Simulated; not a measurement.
Start of a relaxation of MgZn₃Te₄:

Space group P4/mmm (No. 123). a = 4.130 Å, b = 4.130 Å, c = 11.681 Å, α = 90.00°, β = 90.00°, γ = 90.00°
| atom | site | symmetry | x | y | z |
| --- | --- | --- | --- | --- | --- |
| Mg | 1c | 4/mmm | 0.5000 | 0.5000 | 0.0000 |
| Zn | 2g | 4mm | 0.0000 | 0.0000 | 0.7500 |
| Zn | 1d | 4/mmm | 0.5000 | 0.5000 | 0.5000 |
| Te | 1a | 4/mmm | 0.0000 | 0.0000 | 0.0000 |
| Te | 2h | 4mm | 0.5000 | 0.5000 | 0.2500 |
| Te | 1b | 4/mmm | 0.0000 | 0.0000 | 0.5000 |

Computed with DFT PBE, scalar-relativistic, plane waves, PAW. Cutoff 420 eV, Gaussian smearing, Γ-centred meshes. Cell and atoms relax on a converged mesh. In metals the finer mesh still leaves noise of several meV/atom or more. The steps can't lower the symmetry of their start. No spin polarisation.

A guess keeps its type if space group and coordination stay and the shape of the cell changes little (axis ratios within about 15 %, angles within 6°); the volume may change.

Question: Does this structure survive the relaxation?

Answer: It keeps its type. The symmetry stays P4/mmm (No. 123). The volume per atom shrinks by 0.5 %, from 24.9 to 24.8 Å³. The shortest distance goes from 2.92 Å (Mg–Te and Zn–Te) to 2.85 Å (Zn–Te). The ratio c/a of the conventional cell changes by a factor of 1.00. Counting neighbours within 15 % of an atom's shortest distance, the start has Mg 6, Te 6, Zn 6 and the end Mg 6, Te 6, Zn 6.

Energies over the elements count from the elements' standard structures at the same level, with no fitted energy shifts.

Question: At what energy does it end?

Answer: −0.31 eV/atom.

The last run used a 10×10×4 mesh (in the run's order of axes) for its 8-atom cell and Gaussian smearing of 0.10 eV. Spin–orbit coupling, which can matter for Te, is left out. The reference form of Te is held partly by dispersion forces, which this level lacks. A structure relaxed within its symmetry needn't be a true minimum. Another cell of MgZn3Te4 relaxed alike, in P-4m2, lies 247 meV/atom lower, so this cell isn't the stable form at this level.

Wall-clock times with 8 atoms in the input, where recorded: PBE single point, 22 s; PBE cell relaxation (2 runs), 4.1 to 8.9 min each. They ran on one thread of Intel Xeon at 2.5 GHz (Skylake/Cascade Lake). Launch command: `dft run input.yaml --threads 1 --pin off --max-ram 2560MiB --backend cpu --events-out ev --progress --plain --runs-dir out`. This isn't a like-for-like benchmark. The hosts were shared, so the times are rough. The program was a development build.
